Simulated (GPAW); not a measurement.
Wanted: an ASE script for a GPAW 26.7.0 run.

| Item | Value |
| --- | --- |
| Task | single point |
| Functional | PBE |
| Potentials or basis | GPAW PAW data sets (gpaw-data 1.2.1) |
| Cutoff | 600 eV |
| Basis | pw |
| k mesh | 4 × 4 × 6 |
| Occupations | gaussian, width 0.05 eV |
| Spin | collinear spin, antiferromagnetic start |
| Starting moments | [4.0, -4.0, 0.0, 0.0] μB |
| Hubbard terms | Mn d U = 3 eV |
| Maxiter | 150 |

The structure of MnSe lies in POSCAR:

```
MnSe
1.0
    3.3674493900      3.3674493900      0.0000000000
   -3.3674493900      3.3674493900      0.0000000000
    0.0000000000      0.0000000000      3.3674493900
Mn Se
2 2
Direct
    0.0000000000      0.0000000000      0.0000000000
    0.5000000000      0.5000000000      0.0000000000
    0.5000000000      0.0000000000      0.5000000000
    0.0000000000      0.5000000000      0.5000000000
```

The cell comes from a database or a generator and needn't be the stable form of this composition.

The cell isn't the ideal one: the cell as VASP's run set it.

The input as run:

run.py

```python
from ase.dft.bandgap import bandgap
from ase.io import read, write
from ase.units import GPa
from gpaw import GPAW, PW

atoms = read('POSCAR')
atoms.set_initial_magnetic_moments([4.0, -4.0, 0.0, 0.0])

calc = GPAW(mode=PW(600),
            xc='PBE',
            kpts={'size': (4, 4, 6), 'gamma': True},
            occupations={'name': 'methfessel-paxton', 'order': 0, 'width': 0.05},
            setups={'Mn': ':d,3.0'},
            nbands=38,
            convergence={'density': 1e-05, 'energy': 1e-05},
            maxiter=150,
            txt='gpaw.txt')
atoms.calc = calc
energy = atoms.get_potential_energy()
forces = atoms.get_forces()
stress = atoms.get_stress()
calc.write('gs.gpw')
write('result.traj', atoms)
print(f'Energy: {energy:.6f} eV')
print('Forces (eV/A):')
print(forces.round(4))
print('Stress (GPa):', (stress / GPa).round(3))
print('Moments:', calc.get_magnetic_moments().round(3))
print('Fermi level:', round(calc.get_fermi_level(), 4), 'eV')
print(f'Gap: {bandgap(calc)[0]:.4f} eV, direct: {bandgap(calc, direct=True)[0]:.4f} eV')
```

Potentials or basis: GPAW PAW data sets (gpaw-data 1.2.1), pw.

Run with:

```console
$ OMP_NUM_THREADS=1 python run.py
```

It gave:

* Pressure: 2.2 GPa
* Band gap on the k mesh: none (metal or under the smearing width)
* Net moment: 0.00 μB per cell
* Site moments: Mn +4.41, -4.41; Se -0.00 μB

It took 39 s on 1 thread of AMD EPYC 9R45 96-Core Processor (Zen 5), with other jobs on the host, peak memory 0.25 GiB.
